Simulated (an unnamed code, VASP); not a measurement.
# One calculation of InSe, two programs

INCAR

```
ALGO = Fast
DIPOL = 0.5 0.5 0.348
EDIFF = 1E-6
ENCUT = 520
GGA = PS
IDIPOL = 3
ISIF = 2
ISMEAR = 0
IVDW = 13
LASPH = True
LCHARG = False
LDIPOL = True
LREAL = False
LWAVE = False
NBANDS = 27
NELM = 100
PREC = Accurate
SIGMA = 0.04
```

Contents of KPOINTS:

```
k-points
0
Gamma
  12 12 1
```

Contents of POSCAR:

```
InSe
1.0
    3.8924619657      0.0000000000      0.0000000000
   -1.9462309829      3.3709709455      0.0000000000
    0.0000000000      0.0000000000     28.7600000000
Se In
2 2
Direct
    0.6666666667      0.3333333333      0.2532250558
    0.6666666667      0.3333333333      0.4419036099
    0.3333333333      0.6666666667      0.2996461977
    0.3333333333      0.6666666667      0.3954520361
```

Input for the unnamed code:

```yaml
crystal:
  lattice:
    - [3.8924619657, 0.0, 0.0]
    - [-1.9462309829, 3.3709709455, 0.0]
    - [0.0, 0.0, 28.76]
  atoms:
    - { symbol: Se, position: [0.6666666667, 0.3333333333, 0.2532250558] }
    - { symbol: In, position: [0.3333333333, 0.6666666667, 0.2996461977] }
    - { symbol: In, position: [0.3333333333, 0.6666666667, 0.3954520361] }
    - { symbol: Se, position: [0.6666666667, 0.3333333333, 0.4419036099] }
basis:
  ecutwfc: 420
kpoints:
  mp_grid: { grid: [12, 12, 1] }
hamiltonian:
  xc: pbesol
  dispersion: d4
scf:
  occupations: { method: gaussian, width: 0.04 }
  n_extra_bands: 7
  max_iter: 160
output:
  forces: true
  eigenvalues: true
efield:
  axis: 3
  dipole_correction: true
```

Alike in both runs: task single point; functional PBEsol; dispersion D4; k mesh 12 × 12 × 1; occupations gaussian, width 0.04 eV; no spin polarisation.

|  | VASP | unnamed code |
| --- | --- | --- |
| version | VASP 6.6.1 | unnamed code |
| potentials or method | VASP PAW PBE potentials, release 64 (Se, In_d) | scalar-relativistic, plane waves, PAW |
| plane-wave cutoff (eV) | 520 | 420 |
| valence electrons in the cell | 38 | 58 |

```csv
,VASP,unnamed code,unnamed code less VASP
gap on the k mesh at the Fermi level (eV),2.09,2.10,+0.006
least direct gap on the mesh (eV),2.09,2.10,+0.005
rms of the force components (eV/Å),0.009,0.003,-0.0065
```

The two sets of potentials don't hold the same shells in valence.

Caveats: the PAW data sets were made with another functional, which shifts forces and pressure a little (VASP); spin-orbit coupling is left out, which moves the levels of the heavy elements. As with any semilocal functional, this PBEsol gap is likely too small.

Cost of the runs:

|  | unnamed code | VASP |
| --- | --- | --- |
| wall time | 15 s | not given |
| run on | 2 threads | 1 core |
| processor | Intel Xeon Platinum 8259CL (Skylake/Cascade Lake) | Intel Xeon 6975P-C (Granite Rapids) |
| launch command | `dft run input.yaml --threads 2 --pin off --max-ram 5120MiB --backend cpu --events-out ev --progress --plain --runs-dir out` | `mpirun -np 1 vasp_std > vasp.out` |

Each run was timed once on a shared host, so it is rough. A time includes anything else that the run computed. The unnamed code was a development build.
